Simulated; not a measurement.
Method: PBE, no spin polarisation; PAW, plane waves to 420 eV, 7×7×7 Γ-centred mesh, fermi-dirac occupations (width 0.1 eV), atoms fixed.

Computed maps in the lattice plane spanned by b (left to right, 6.24 Å, 19 points from zero) and c (bottom to top, 6.24 Å, 19 points from zero), 60° apart, at height 0.250 along a. The fields are smooth PAW ones with compensation charges, not the true ones near nuclei.

Valence density. Digits on a logarithmic scale: 0 up to 0.03 e/Å³, each further digit a factor of 1.6, 9 from 1.3 e/Å³ up:
```
4455421111235554343
4688753000247886544
4699985200248999753
3699998410147999964
3479999630025999985
3247999741003699985
2124687631001357875
2112345421000024443
2222222210000001222
2455431000011100001
3578764100123431001
3689997410246764201
3699999741257998531
2589989963248999852
2369999974236999974
2247999985224799985
3124689875212479985
3112356654211246664
3332223332222333444
```

ELF. Ten even steps from '0' (0.00) to '9' (0.88):
```
0255300000025531000
1589862000158986100
1688997200168989710
0488688510048967961
0179779720016986883
0048999730002799995
1004888730000268885
0000156520000014652
0000000100000000110
0367410000000000000
3899984000023321000
4999999600157775200
2998479940068998720
0798107981058978960
0299614994018976983
0059988997004898895
1005999996000478885
0000279983000014652
0010002430001000110
```

Q: The cell is Rb2NaFeF6. Which atoms lie within 0.2 Å of this plane, and where (fractions of b and c)?

A: Rb at (0.25, 0.25), F at (0.78, 0.22), F at (0.78, 0.78), F at (0.22, 0.78). The whole cell:
```
CELL_PARAMETERS angstrom
0.00000 4.41126 4.41126
4.41126 0.00000 4.41126
4.41126 4.41126 0.00000
ATOMIC_POSITIONS crystal
Rb 0.25000 0.25000 0.25000
Rb 0.75000 0.75000 0.75000
Fe 0.00000 0.00000 0.00000
F 0.77690 0.22310 0.22310
F 0.22310 0.77690 0.22310
F 0.22310 0.77690 0.77690
F 0.77690 0.22310 0.77690
F 0.22310 0.22310 0.77690
F 0.77690 0.77690 0.22310
Na 0.50000 0.50000 0.50000
```

Origin: a known structure type with other elements, at an estimated volume, so it need not be a known compound. Caveats: no spin polarisation, so a magnetic state may lie lower.

Run time: the run behind this (10 atoms in its input) needed 99 s of wall time on one thread (processor not recorded). The program was a development build.
